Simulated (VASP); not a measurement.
Crystal: AlP.

```xyz
2
Lattice="3.5592 0.0000 0.0000 0.0000 3.5592 0.0000 0.0000 0.0000 3.5592" Properties=species:S:1:pos:R:3 pbc="T T T"
Al    1.7796    1.7796    1.7796
P     0.0000    0.0000    0.0000
```

The cell was built by a generator and needn't be a form met in nature.

| Item | Value |
| --- | --- |
| Program | VASP 6.6.1 |
| Task | relaxation of cell and atoms |
| Functional | PBE |
| Potentials or basis | VASP PAW PBE potentials, release 64 (Al, P) |
| Cutoff | 600 eV |
| k mesh | 8 × 8 × 8 |
| Occupations | fermi-dirac, width 0.05 eV |
| Spin | no spin polarisation |

At the start: pressure -14.7 GPa; volume 22.54 Å³/atom.

Problem. Where does the relaxation end?

Solution. Over 6 steps the energy falls by 497.8 meV/atom and the volume is 15.15 Å³/atom (-32.8 %); space group Pm-3m (No. 221, to 0.05 Å).

Step by step:
```csv
step,energy change (eV),largest force (eV/Å),pressure (GPa),volume (Å³)
1,0.0000,0.0000,-14.71,45.09
2,-0.9397,0.0000,-6.47,32.89
3,-0.9955,0.0000,-0.46,30.44
4,-0.9956,0.0000,0.33,30.19
5,-0.9957,0.0000,-0.11,30.33
6,-0.9957,0.0000,0.00,30.29
```

Final structure:
```
CELL_PARAMETERS angstrom
3.11727 0.00000 0.00000
0.00000 3.11727 0.00000
0.00000 0.00000 3.11727
ATOMIC_POSITIONS crystal
Al 0.50000 0.50000 0.50000
P 0.00000 0.00000 0.00000
```

Caveat: the volume moved by over 15 % at a fixed basis, so the end points are rough.

The PBE cell relaxation behind this (2 atoms in its input) took 18 s on one MPI rank of Intel Xeon 6975P-C (Granite Rapids). Command: `mpirun -np 1 vasp_std > vasp.out`. The host was shared with other jobs, which can slow a run.
